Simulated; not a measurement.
Trial structures of LaTaO4: starts and ends

Computed with an electronic-structure code, DFT PBE, scalar-relativistic, plane waves, PAW. Settings: cutoff 420 eV, Γ-centred meshes spaced at most about 0.3 Å⁻¹, and about 0.25 Å⁻¹ or finer for metals (2π included), Gaussian smearing. No spin polarisation in the final relaxations.

Each guess was relaxed in cell and atoms at zero pressure, within the symmetry of its start. These are static total energies at zero pressure. Coordination counts O atoms around La and Ta (those within 1.25 times the shortest such distance or 1.15 times the sum of covalent radii; a plus sign parts nearer from farther groups; the shortest distance is added where it is long for a bond).

```tsv
guess	made from	start group	V start (Å³/atom)	end group	V end (Å³/atom)	coordination at the end	gap on mesh (eV)	E over the lowest end (meV/atom)
1	LaAlNi4 type	Cmmm	14.1	Cmmm	12.1	La 2+12, Ta 8	0	39
2	random cell	I4/mmm	16.5	I4/mmm	36.1	La 4, Ta 4	0	263
3	random cell	P4/mmm	15.3	P4/mmm	15.6	La 6, Ta 2+4	0	0
4	random cell	P-3m1	15.7	P6/mmm	21.0	La 6+2, Ta 2	0	1025
5	NdAlCu4 type	P-6m2	14.7	?	?	?	?	?
```

Guess 5 as it starts:

```cif
data_structure
_symmetry_space_group_name_H-M 'P-6m2'
_symmetry_Int_Tables_number 187
_cell_length_a 5.1207
_cell_length_b 5.1207
_cell_length_c 3.8895
_cell_angle_alpha 90.000
_cell_angle_beta 90.000
_cell_angle_gamma 120.000
_cell_volume 88.32
loop_
_atom_site_label
_atom_site_type_symbol
_atom_site_symmetry_multiplicity
_atom_site_Wyckoff_symbol
_atom_site_fract_x
_atom_site_fract_y
_atom_site_fract_z
_atom_site_occupancy
La1 La 1 e 0.66667 0.33333 0.00000 1
Ta1 Ta 1 a 0.00000 0.00000 0.00000 1
O1 O 1 c 0.33333 0.66667 0.00000 1
O2 O 3 k 0.16764 0.33528 0.50000 1
```

Problem. Predict the end of this guess and its energy over the lowest end.

Solution. It ends in space group P-6m2 (No. 187), with a = 5.917 Å, c = 2.923 Å, 14.8 Å³/atom and no gap. It lies 1.44 eV/atom over the lowest end, above guess 4 and so the highest of the set. Counting O atoms around La and Ta, this end has La 15 from 3.3 Å, Ta 6 and the lowest (guess 3) has La 6, Ta 2+4.

```cif
data_structure
_symmetry_space_group_name_H-M 'P-6m2'
_symmetry_Int_Tables_number 187
_cell_length_a 5.9169
_cell_length_b 5.9169
_cell_length_c 2.9230
_cell_angle_alpha 90.000
_cell_angle_beta 90.000
_cell_angle_gamma 120.000
_cell_volume 88.62
loop_
_atom_site_label
_atom_site_type_symbol
_atom_site_symmetry_multiplicity
_atom_site_Wyckoff_symbol
_atom_site_fract_x
_atom_site_fract_y
_atom_site_fract_z
_atom_site_occupancy
La1 La 1 e 0.66667 0.33333 0.00000 1
Ta1 Ta 1 a 0.00000 0.00000 0.00000 1
O1 O 1 c 0.33333 0.66667 0.00000 1
O2 O 3 k 0.13809 0.27619 0.50000 1
```

Energies over the elements count from the elements' standard structures at the same level (O₂ as a molecule), with no fitted energy shifts.

Problem. Is the lowest end bound against the elements?

Solution. Yes: its formation energy is −2.38 eV/atom. Whether it is stable depends on the other phases of the system, which aren't compared here.

Weakly bound directions are ill-defined at this level, which has no dispersion term (I4/mmm), and this can change margins and order among such cells. Spin–orbit coupling, which can matter for Ta, is left out. A magnetic state wasn't ruled out in cells without spin, among them Cmmm. Cells relaxed within their symmetry can be saddle points. The part of the Crystallography Open Database at hand lists LaTaO4 in space groups No. 14, 36, 61; no cell shown has one of them. Some candidate types were left out of the draw beforehand, so a known form may be missing.

Timing: 5 of the runs behind this (PBE cell relaxation; inputs of 6 atoms) took 73 s to 2.7 min of wall time each (median 98 s), on one thread of AMD EPYC 7R13 (Zen 3). Launch command: `dft run input.yaml --threads 1 --pin off --max-ram 2560MiB --backend cpu --events-out ev --progress --plain --runs-dir out`. The hosts were shared with other jobs. The program was a development build.
